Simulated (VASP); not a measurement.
# MgO2 (I4/mcm) in VASP: a series of runs

One crystal, MgO2, is run at these levels: PBE; tasks: single point, relaxation of cell and atoms.

Everything below comes from runs of VASP 6.6.1. Logs are shortened: lines on timing, memory, paths and dates and some standing lists are left out, and cuts for length are marked.

### 1 The cell of the first run

It takes space group I4/mcm (No. 140, tetragonal). Conventional cell: a = 4.081 Å, b = 4.081 Å, c = 4.871 Å, α = 90.00°, β = 90.00°, γ = 90.00°. Mg (site symmetry 422) is surrounded by 8 O at 2.02 Å. O (site symmetry m2m) is surrounded by 1 O at 1.43 Å.

The cell was built by a generator and needn't be a form met in nature.

### 2 Single point, PBE (cell and atoms relaxed at 70 GPa)

File INCAR:

```
ALGO = Normal
EDIFF = 1E-6
ENCUT = 520
GGA = PE
ISIF = 2
ISMEAR = 0
LASPH = True
LCHARG = True
LELF = True
LREAL = False
LVHAR = True
LWAVE = False
NBANDS = 23
NELM = 100
PREC = Accurate
SIGMA = 0.01
```

File KPOINTS:

```
k-points
0
Gamma
  8 8 8
```

File POSCAR:

```
MgO2
1.0
   -2.0406731531      2.0406731531      2.4354760743
    2.0406731531     -2.0406731531      2.4354760743
    2.0406731531      2.0406731531     -2.4354760743
Mg O
2 4
Direct
    0.2500000000      0.2500000000      0.0000000000
    0.7500000000      0.7500000000      0.0000000000
    0.6234551385      0.1234551385      0.7469102770
    0.3765448615      0.8765448615      0.2530897230
    0.1234551385      0.3765448615      0.5000000000
    0.8765448615      0.6234551385      0.5000000000
```

Potentials or basis: VASP PAW PBE potentials, release 64 (Mg, O).

On the command line:

```
$ cat potpaw_PBE.64/Mg/POTCAR potpaw_PBE.64/O/POTCAR > POTCAR
$ mpirun -np 1 vasp_std > vasp.out
```

OUTCAR:

```text
EDIFF = 1E-6
   ENCUT = 520
   GGA = PE
   ISIF = 2
   ISMEAR = 0
   LASPH = True
   LREAL = False
   NELM = 100
   PREC = Accurate

 ion  position               nearest neighbor table
   1  0.250  0.250  0.000-   6 2.02   4 2.02   3 2.02   4 2.02   5 2.02   5 2.02   6 2.02   3 2.02
                             2 2.44   2 2.44   2 2.89   2 2.89   2 2.89   2 2.89
   2  0.750  0.750  0.000-   4 2.02   5 2.02   3 2.02   4 2.02   6 2.02   6 2.02   3 2.02   5 2.02
                             1 2.44   1 2.44   1 2.89   1 2.89   1 2.89   1 2.89
   3  0.623  0.123  0.747-   4 1.43   2 2.02   1 2.02   2 2.02   1 2.02
   4  0.377  0.877  0.253-   3 1.43   2 2.02   1 2.02   1 2.02   2 2.02
   5  0.123  0.377  0.500-   6 1.43   1 2.02   2 2.02   1 2.02   2 2.02
   6  0.877  0.623  0.500-   5 1.43   2 2.02   1 2.02   2 2.02   1 2.02

  LATTYP: Found a body centered tetragonal cell.
 ALAT       =     4.0813463062
 C/A-ratio  =     1.1934670041

  Lattice vectors:

 A1 = (  -2.0406731531,   2.0406731531,   2.4354760743)
 A2 = (   2.0406731531,  -2.0406731531,   2.4354760743)
 A3 = (   2.0406731531,   2.0406731531,  -2.4354760743)

Analysis of symmetry for initial positions (statically):
=====================================================================
 Subroutine PRICEL returns:
 Original cell was already a primitive cell.

 Routine SETGRP: Setting up the symmetry group for a
 body centered tetragonal supercell.

 Subroutine GETGRP returns: Found 16 space group operations
 (whereof  8 operations were pure point group operations)
 out of a pool of 16 trial point group operations.

The static configuration has the point symmetry C_4h.
 The point group associated with its full space group is D_4h.

Analysis of symmetry for dynamics (positions and initial velocities):
=====================================================================
 Subroutine PRICEL returns:
 Original cell was already a primitive cell.

 Routine SETGRP: Setting up the symmetry group for a
 body centered tetragonal supercell.

 Subroutine GETGRP returns: Found 16 space group operations
 (whereof  8 operations were pure point group operations)
 out of a pool of 16 trial point group operations.

The dynamic configuration has the point symmetry C_4h.
 The point group associated with its full space group is D_4h.

 Subroutine INISYM returns: Found 16 space group operations
 (whereof  8 operations are pure point group operations),
 and found     1 'primitive' translations

----------------------------------------------------------------------------------------

                                     Primitive cell

  volume of cell :      40.5687

  direct lattice vectors                    reciprocal lattice vectors
    -2.040673153  2.040673153  2.435476074     0.000000000  0.245017189  0.205298670
     2.040673153 -2.040673153  2.435476074     0.245017189  0.000000000  0.205298670
     2.040673153  2.040673153 -2.435476074     0.245017189  0.245017189  0.000000000

  length of vectors
     3.776272970  3.776272970  3.776272970     0.319657578  0.319657578  0.346506632

  position of ions in fractional coordinates (direct lattice)
     0.250000000  0.250000000  0.000000000
     0.750000000  0.750000000  0.000000000
     0.623455138  0.123455138  0.746910277
     0.376544862  0.876544862  0.253089723
     0.123455138  0.376544862  0.500000000
     0.876544862  0.623455138  0.500000000

  ion indices of the primitive-cell ions
   primitive index   ion index
                 1           1
                 2           2
                 3           3
                 4           4
                 5           5
                 6           6

----------------------------------------------------------------------------------------

 KPOINTS: k-points

Automatic generation of k-mesh.
 Grid dimensions read from file:
 generate k-points for:    8    8    8

 Generating k-lattice:

  Cartesian coordinates                     Fractional coordinates (reciprocal lattice)
[... 59 lines left out ...]
      2     -15.7794      2.00000
      3      -8.7763      2.00000
      4      -8.7763      2.00000
      5      -2.0511      2.00000
      6      -2.0511      2.00000
[... 15 lines left out ...]
     22      20.8755      0.00000
     23      24.8020      0.00000

 k-point     6 :       0.1250    0.1250   -0.0000
  band No.  band energies     occupation
      1     -16.9097      2.00000
      2     -14.6109      2.00000
      3      -8.7483      2.00000
      4      -8.6614      2.00000
      5      -1.5789      2.00000
      6      -0.5377      2.00000
[... 15 lines left out ...]
     22      22.1019      0.00000
     23      23.2837      0.00000

 k-point     7 :       0.2500    0.1250    0.0000
  band No.  band energies     occupation
      1     -16.5562      2.00000
      2     -14.9567      2.00000
      3      -8.8873      2.00000
      4      -8.7225      2.00000
      5      -1.9225      2.00000
      6      -0.8490      2.00000
[... 353 lines left out ...]
     22      21.3115      0.00000
     23      24.8906      0.00000

 k-point    21 :       0.5000    0.5000   -0.0000
  band No.  band energies     occupation
      1     -16.0828      2.00000
      2     -15.1754      2.00000
      3      -9.8690      2.00000
      4      -8.8394      2.00000
      5      -0.7067      2.00000
      6      -0.2236      2.00000
[... 15 lines left out ...]
     22      21.6650      0.00000
     23      24.9851      0.00000

 k-point    22 :       0.1250    0.1250    0.1250
  band No.  band energies     occupation
      1     -16.5653      2.00000
      2     -14.9353      2.00000
      3      -8.8595      2.00000
      4      -8.8564      2.00000
      5      -1.9576      2.00000
      6      -0.3983      2.00000
[... 15 lines left out ...]
     22      22.1187      0.00000
     23      24.1695      0.00000

 k-point    23 :       0.2500    0.1250    0.1250
  band No.  band energies     occupation
      1     -16.1697      2.00000
      2     -15.2885      2.00000
      3      -9.0277      2.00000
      4      -9.0193      2.00000
      5      -1.7134      2.00000
      6      -0.7219      2.00000
[... 15 lines left out ...]
     22      21.4426      0.00000
     23      24.6408      0.00000

 k-point    24 :       0.3750    0.1250    0.1250
  band No.  band energies     occupation
      1     -15.7197      2.00000
      2     -15.7197      2.00000
      3      -9.0918      2.00000
      4      -9.0918      2.00000
      5      -1.2768      2.00000
      6      -1.2768      2.00000
[... 15 lines left out ...]
     22      20.4813      0.00000
     23      25.2887      0.00000

 [... further k-points ...]

------------------------ aborting loop because EDIFF is reached ----------------------------------------

  FORCE on cell =-STRESS in cart. coord.  units (eV):
  Direction    XX          YY          ZZ          XY          YZ          ZX
  --------------------------------------------------------------------------------------
  -------------------------------------------------------------------------------------
  Total       17.8335075     17.8335075     17.5544516      0.0000000     -0.0000000      0.0000000
  in kB      704.2982189    704.2982189    693.2774735      0.0000000     -0.0000000      0.0000000
  external PRESSURE =     700.6246371 kB  Pullay stress =       0.0000000 kB

 VOLUME and BASIS-vectors are now :
 -----------------------------------------------------------------------------
  energy-cutoff  :      520.00
  volume of cell :       40.57
      direct lattice vectors                 reciprocal lattice vectors
    -2.040673153  2.040673153  2.435476074     0.000000000  0.245017189  0.205298670
     2.040673153 -2.040673153  2.435476074     0.245017189  0.000000000  0.205298670
     2.040673153  2.040673153 -2.435476074     0.245017189  0.245017189  0.000000000

 POSITION                                       TOTAL-FORCE (eV/Angst)
 -----------------------------------------------------------------------------------
      0.00000      0.00000      1.21774         0.000000     -0.000000      0.000000
      0.00000      0.00000      3.65321         0.000000     -0.000000      0.000000
      0.50386      2.54454      0.00000         0.164636      0.164636      0.000000
      1.53681     -0.50386      2.43548        -0.164636     -0.164636     -0.000000
      1.53681      0.50386      0.00000        -0.164636      0.164636      0.000000
      0.50386      1.53681      2.43548         0.164636     -0.164636      0.000000
 -----------------------------------------------------------------------------------
    total drift:                                0.000000      0.000000      0.000000

  FREE ENERGIE OF THE ION-ELECTRON SYSTEM (eV)
  ---------------------------------------------------
  free  energy   TOTEN  =       -29.5727327380 eV

  energy  without entropy=      -29.5727327380  energy(sigma->0) =      -29.57273274
```

It took 33 s on 1 thread of Intel Xeon Platinum 8559C (Emerald Rapids), shared host; peak memory 0.18 GiB.

What came out:

```yaml
Free_energy: -29.5727 eV
Pressure: 70.1 GPa
Largest_force: 0.233 eV/Å
Band_gap_on_the_k_mesh: 3.56 eV, indirect (least direct gap 4.50 eV)
```

Forces on the atoms (eV/Å):
```
Mg   0.000  0.000  0.000
Mg   0.000  0.000  0.000
O    0.165  0.165  0.000
O   -0.165 -0.165  0.000
O   -0.165  0.165  0.000
O    0.165 -0.165  0.000
```

Caveat: the pressure on the cell as given is tens of GPa.

### 3 Relaxation of cell and atoms, PBE, target pressure 70 GPa, at which the enthalpy is minimised (cell and atoms relaxed at 70 GPa)

File INCAR:

```
  PREC = Accurate
  ENCUT = 600
  EDIFF = 1E-6
  ISMEAR = 0
  SIGMA = 0.01
  LREAL = F
  LASPH = T
  NELM = 100
  ALGO = Fast
  ISIF = 3
  LWAVE = F
  LCHARG = F
  GGA = PE
  IBRION = 2
  NSW = 80
  EDIFFG = -0.003
  PSTRESS = 700.0
```

File KPOINTS:

```
Automatic mesh
0
Gamma
  8 8 8
```

File POSCAR:

```
MgO2
1.0
   -1.9997000000      1.9997000000      2.3729000000
    1.9997000000     -1.9997000000      2.3729000000
    1.9997000000      1.9997000000     -2.3729000000
Mg O
2 4
Direct
    0.2500000000      0.2500000000      0.0000000000
    0.7500000000      0.7500000000      0.0000000000
    0.6285000000      0.1285000000      0.7570000000
    0.3715000000      0.8715000000      0.2430000000
    0.1285000000      0.3715000000      0.5000000000
    0.8715000000      0.6285000000      0.5000000000
```

Potentials or basis: VASP PAW PBE potentials, release 64 (Mg, O).

On the command line:

```
$ cat potpaw_PBE.64/Mg/POTCAR potpaw_PBE.64/O/POTCAR > POTCAR
$ mpirun -np 1 vasp_std > vasp.out
```

It took 3.1 min on 1 thread of Intel Xeon Platinum 8559C (Emerald Rapids), shared host; peak memory 0.2 GiB.

The run converged. Its results:

| Property | Result |
| --- | --- |
| Free energy | -29.5532 eV |
| Relaxed volume | 6.75 Å³/atom |
| Relaxed cell | a = 3.775 Å, b = 3.775 Å, c = 3.775 Å, α = 114.58°, β = 114.58°, γ = 99.68° |
| Space group after relaxing (to 0.05 Å) | I4/mcm (No. 140) |
| Energy change on relaxing (the enthalpy is what falls) | -233.5 meV/atom |
| Ionic steps | 11 |
| Pressure after relaxing | 70.0 GPa |
| Band gap on the k mesh | 3.47 eV, indirect (least direct gap 4.40 eV) |

Forces on the atoms (eV/Å):
```
Mg   0.000  0.000  0.000
Mg   0.000  0.000  0.000
O    0.002  0.002  0.000
O   -0.002 -0.002  0.000
O   -0.002  0.002  0.000
O    0.002 -0.002  0.000
```

The path:
```csv
step,energy change (eV),largest force (eV/Å),pressure (GPa),volume (Å³)
1,0.0000,1.3021,98.52,37.96
2,-2.5845,2.0331,40.86,44.48
3,-1.4124,0.1331,69.78,40.54
4,-1.3803,0.0961,70.46,40.47
5,-1.3578,0.0702,70.96,40.42
6,-1.4122,0.1525,69.59,40.54
7,-1.3846,0.0386,70.27,40.48
8,-1.4176,0.0259,69.68,40.55
9,-1.4073,0.0052,69.89,40.53
10,-1.4068,0.0038,69.91,40.53
11,-1.4009,0.0023,70.04,40.51
```

Final structure:
```
Mg O
1.0
    -2.03982    2.03982    2.43418
     2.03982   -2.03982    2.43418
     2.03982    2.03982   -2.43418
Mg O
2 4
Direct
  0.25000 0.25000 0.00000
  0.75000 0.75000 0.00000
  0.62409 0.12409 0.74818
  0.37591 0.87591 0.25182
  0.12409 0.37591 0.50000
  0.87591 0.62409 0.50000
```

Levels at points of the mesh, in eV from the valence-band top:
| k point | band 12 | band 13 | band 14 | band 15 | band 16 | band 17 |
| --- | --- | --- | --- | --- | --- | --- |
| (0.00, 0.00, 0.00) | -3.61 | -3.61 | -0.45 | 4.84 | 4.84 | 7.55 |
| (0.50, 0.00, 0.00) | -2.66 | -2.23 | -2.23 | 3.60 | 3.60 | 10.46 |
| (0.50, 0.50, 0.00) | -2.65 | -2.36 | -1.54 | 4.24 | 4.62 | 9.99 |
| (0.50, 0.50, 0.50) | -1.57 | -1.57 | 0.00 | 4.61 | 4.61 | 11.90 |

Caveat: the cell is relaxed towards a set pressure, so the enthalpy falls and the energy may rise.

### 4 Single point, PBE (cell and atoms relaxed at 50 GPa)

File INCAR:

```
SYSTEM = MgO2
ALGO = Fast
EDIFF = 1E-6
ENCUT = 520
GGA = PE
ISIF = 2
ISMEAR = 0
LASPH = .True.
LCHARG = .False.
LREAL = .False.
LWAVE = .False.
NBANDS = 23
NELM = 100
PREC = Accurate
SIGMA = 0.01
```

File KPOINTS:

```
k-points
0
Gamma
  8 8 8
  0 0 0
```

File POSCAR:

```
MgO2
1.0
   -2.0736547833      2.0736547833      2.4924510271
    2.0736547833     -2.0736547833      2.4924510271
    2.0736547833      2.0736547833     -2.4924510271
Mg O
2 4
Direct
    0.2500000000      0.2500000000      0.0000000000
    0.7500000000      0.7500000000      0.0000000000
    0.6229108812      0.1229108812      0.7458217624
    0.3770891188      0.8770891188      0.2541782376
    0.1229108812      0.3770891188      0.5000000000
    0.8770891188      0.6229108812      0.5000000000
```

On the command line:

```
$ cat potpaw_PBE.64/Mg/POTCAR potpaw_PBE.64/O/POTCAR > POTCAR
$ mpirun -np 1 vasp_std > vasp.out
```

It took 40 s on 1 thread of Intel Xeon Platinum 8559C (Emerald Rapids), shared host; peak memory 0.19 GiB.

The run converged. Its results:

| Property | Result |
| --- | --- |
| Free energy | -30.4297 eV |
| Pressure | 49.8 GPa |
| Largest force | 0.217 eV/Å |
| Band gap on the k mesh | 3.36 eV, indirect (least direct gap 4.28 eV) |

Forces on the atoms (eV/Å):
```
Mg   0.000  0.000  0.000
Mg   0.000  0.000  0.000
O    0.154  0.154  0.000
O   -0.154 -0.154  0.000
O   -0.154  0.154  0.000
O    0.154 -0.154  0.000
```

Stress tensor (GPa, compression positive):
```
50.19  0.00  0.00
 0.00 50.19  0.00
 0.00  0.00 49.16
```

Levels at points of the mesh, in eV from the valence-band top:
| k point | band 12 | band 13 | band 14 | band 15 | band 16 | band 17 |
| --- | --- | --- | --- | --- | --- | --- |
| (0.00, 0.00, 0.00) | -3.38 | -3.38 | -0.40 | 4.72 | 4.72 | 6.86 |
| (0.50, 0.00, 0.00) | -2.51 | -2.12 | -2.12 | 3.52 | 3.52 | 9.83 |
| (0.50, 0.50, 0.00) | -2.48 | -2.18 | -1.46 | 4.16 | 4.54 | 9.38 |
| (0.50, 0.50, 0.50) | -1.49 | -1.49 | 0.00 | 4.48 | 4.48 | 11.51 |

Caveat: the pressure on the cell as given is tens of GPa.

### 5 Relaxation of cell and atoms, PBE, target pressure 50 GPa, at which the enthalpy is minimised (cell and atoms relaxed at 50 GPa)

File INCAR:

```
PREC = Accurate
ENCUT = 600
EDIFF = 1E-7
ISMEAR = 0
SIGMA = 0.01
LREAL = F
LASPH = T
NELM = 100
ALGO = Normal
ISIF = 3
LWAVE = F
LCHARG = F
GGA = PE
IBRION = 2
NSW = 80
EDIFFG = -0.003
PSTRESS = 500.0
```

File KPOINTS:

```
Automatic mesh
0
Gamma
  8 8 8
```

File POSCAR:

```
MgO2
1.0
   -2.0406731531      2.0406731531      2.4354760743
    2.0406731531     -2.0406731531      2.4354760743
    2.0406731531      2.0406731531     -2.4354760743
Mg O
2 4
Direct
    0.2500000000      0.2500000000      0.0000000000
    0.7500000000      0.7500000000      0.0000000000
    0.6234551385      0.1234551385      0.7469102770
    0.3765448615      0.8765448615      0.2530897230
    0.1234551385      0.3765448615      0.5000000000
    0.8765448615      0.6234551385      0.5000000000
```

On the command line:

```
$ cat potpaw_PBE.64/Mg/POTCAR potpaw_PBE.64/O/POTCAR > POTCAR
$ mpirun -np 1 vasp_std > vasp.out
```

Wall time 2.9 min (1 thread of Intel Xeon Platinum 8559C (Emerald Rapids), shared host); peak memory 0.2 GiB.

Results (log left out):

| Quantity | Value |
| --- | --- |
| Free energy | -30.4077 eV |
| Relaxed volume | 7.13 Å³/atom |
| Relaxed cell | a = 3.846 Å, b = 3.846 Å, c = 3.846 Å, α = 114.79°, β = 114.79°, γ = 99.29° |
| Space group after relaxing (to 0.05 Å) | I4/mcm (No. 140) |
| Energy change on relaxing (the enthalpy is what falls) | -136.7 meV/atom |
| Ionic steps | 10 |
| Pressure after relaxing | 50.0 GPa |
| Band gap on the k mesh | 3.29 eV, indirect (least direct gap 4.19 eV) |

The path:
| step | energy change (eV) | largest force (eV/Å) | pressure (GPa) | volume (Å³) |
| --- | --- | --- | --- | --- |
| 1 | 0.0000 | 0.2210 | 69.64 | 40.57 |
| 2 | -1.4877 | 0.8111 | 29.28 | 45.63 |
| 3 | -0.7787 | 0.2966 | 50.17 | 42.67 |
| 4 | -0.7654 | 0.2878 | 50.53 | 42.63 |
| 5 | -0.8605 | 0.4578 | 49.51 | 42.94 |
| 6 | -0.8168 | 0.0512 | 50.01 | 42.77 |
| 7 | -0.8218 | 0.0011 | 49.93 | 42.79 |
| 8 | -0.8219 | 0.0031 | 49.94 | 42.79 |
| 9 | -0.8179 | 0.0055 | 50.05 | 42.77 |
| 10 | -0.8201 | 0.0007 | 50.00 | 42.78 |

Final structure:
```xyz
6
Lattice="-2.0724 2.0724 2.4902 2.0724 -2.0724 2.4902 2.0724 2.0724 -2.4902" Properties=species:S:1:pos:R:3 pbc="T T T"
Mg    0.0000    0.0000    1.2451
Mg    0.0000    0.0000    3.7353
O     0.5121    2.5845    0.0000
O     1.5603   -0.5121    2.4902
O     1.5603    0.5121    0.0000
O     0.5121    1.5603    2.4902
```

Levels at points of the mesh, in eV from the valence-band top:
| k point | band 12 | band 13 | band 14 | band 15 | band 16 | band 17 |
| --- | --- | --- | --- | --- | --- | --- |
| (0.00, 0.00, 0.00) | -3.40 | -3.40 | -0.40 | 4.62 | 4.62 | 6.92 |
| (0.50, 0.00, 0.00) | -2.51 | -2.12 | -2.12 | 3.44 | 3.44 | 9.90 |
| (0.50, 0.50, 0.00) | -2.49 | -2.20 | -1.46 | 4.07 | 4.44 | 9.45 |
| (0.50, 0.50, 0.50) | -1.50 | -1.50 | 0.00 | 4.39 | 4.39 | 11.63 |

Caveat: the cell is relaxed towards a set pressure, so the enthalpy falls and the energy may rise.

### 6 The runs side by side

| task | cell | cutoff (eV) | target pressure | gap on the mesh (eV) | pressure (GPa) | largest force (eV/Å) |
| --- | --- | --- | --- | --- | --- | --- |
| single point | cell and atoms relaxed at 70 GPa | 520 | - | 3.56 | 70.1 | 0.23 |
| relaxation of cell and atoms | relaxed to 70 GPa from: cell and atoms relaxed at 70 GPa | 600 | 70 GPa | 3.47 | 70.0 | - |
| single point | cell and atoms relaxed at 50 GPa | 520 | - | 3.36 | 49.8 | 0.22 |
| relaxation of cell and atoms | relaxed to 50 GPa from: cell and atoms relaxed at 50 GPa | 600 | 50 GPa | 3.29 | 50.0 | - |

Alike in all rows: level PBE; potentials or basis VASP PAW PBE potentials, release 64 (Mg, O); no spin polarisation; k mesh 8 × 8 × 8; smearing gaussian 0.01 eV.

Caveats: the pressure on the cell as given is tens of GPa (some runs); the cell is relaxed towards a set pressure, so the enthalpy falls and the energy may rise (some runs).

Total energies depend on the potentials used, so only differences within one code and one set of settings carry meaning.
